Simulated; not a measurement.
Method: DFT PBE, scalar-relativistic, plane waves, PAW. Settings: cutoff 420 eV, Γ-centred meshes spaced at most about 0.3 Å⁻¹, and about 0.25 Å⁻¹ or finer for metals (2π included), Gaussian smearing. No spin polarisation in the final relaxations.

These are static total energies at zero pressure.

Compare these two cells of BeZnTeO, each relaxed at this level.

A.

```xyz
4
Lattice="3.4474 0.0000 0.0000 0.0000 3.4474 0.0000 0.0000 0.0000 5.2465" Properties=species:S:1:pos:R:3 pbc="T T T"
Be    0.0000    0.0000    0.0000
Zn    1.7237    1.7237    2.6233
Te    1.7237    1.7237    0.0000
O     0.0000    0.0000    2.6233
```

B.

```xyz
8
Lattice="3.2678 0.0000 0.0000 -1.6339 2.8300 0.0000 0.0000 0.0000 12.6928" Properties=species:S:1:pos:R:3 pbc="T T T"
Be    0.0000    0.0000    6.3464
Be    0.0000    0.0000    0.0000
Zn    0.0000    0.0000    8.6823
Zn    0.0000    0.0000    4.0105
Te    0.0000    1.8866   11.0413
Te    1.6339    0.9433    1.6516
O     0.0000    1.8866    5.3104
O     1.6339    0.9433    7.3824
```

Question: Which form is favoured at zero pressure, and by what margin per atom?

Answer: B is lower, by 169 meV/atom. A has space group P4/mmm (No. 123), 15.6 Å³/atom and no gap on its mesh; B has space group P-3m1 (No. 164), 14.7 Å³/atom and no gap. The shortest distance is 2.44 Å (Be–Te and Zn–O) in A and 2.15 Å (Be–O) in B. The denser one is the lower, and pressure would at first widen the difference. In A, Be has 4 Te at 2.44 Å and 2 O at 2.62 Å; Zn has 4 O at 2.44 Å and 2 Te at 2.62 Å; around Te lie 4 Be at 2.44 Å and 2 Zn at 2.62 Å; O is surrounded by 4 Zn at 2.44 Å and 2 Be at 2.62 Å. In B, Be on its first site has 6 O at 2.15 Å and 2 Zn at 2.34 Å; Zn has 3 O at 2.29 Å and 1 Be at 2.34 Å; around Te lie 3 Be at 2.51 Å; around O lie 3 Be at 2.15 Å and 3 Zn at 2.29 Å; 1 more site not described. Both come from invented guesses. A third cell relaxed alike, in P3m1, lies 0.65 eV/atom below the lower of the two.

Spin–orbit coupling, which can matter for Te, is left out. Cells relaxed within their symmetry can be saddle points.

Cost: 3 of the runs behind this (PBE cell relaxation; inputs of 4 to 8 atoms) needed 2.5 to 8 min of wall time each, on one thread of Intel Xeon at 2.7 GHz. Launch command: `dft run input.yaml --threads 1 --pin off --max-ram 2560MiB --backend cpu --events-out ev --progress --plain --runs-dir out`. The hosts were shared, so the times are rough. The program was a development build.
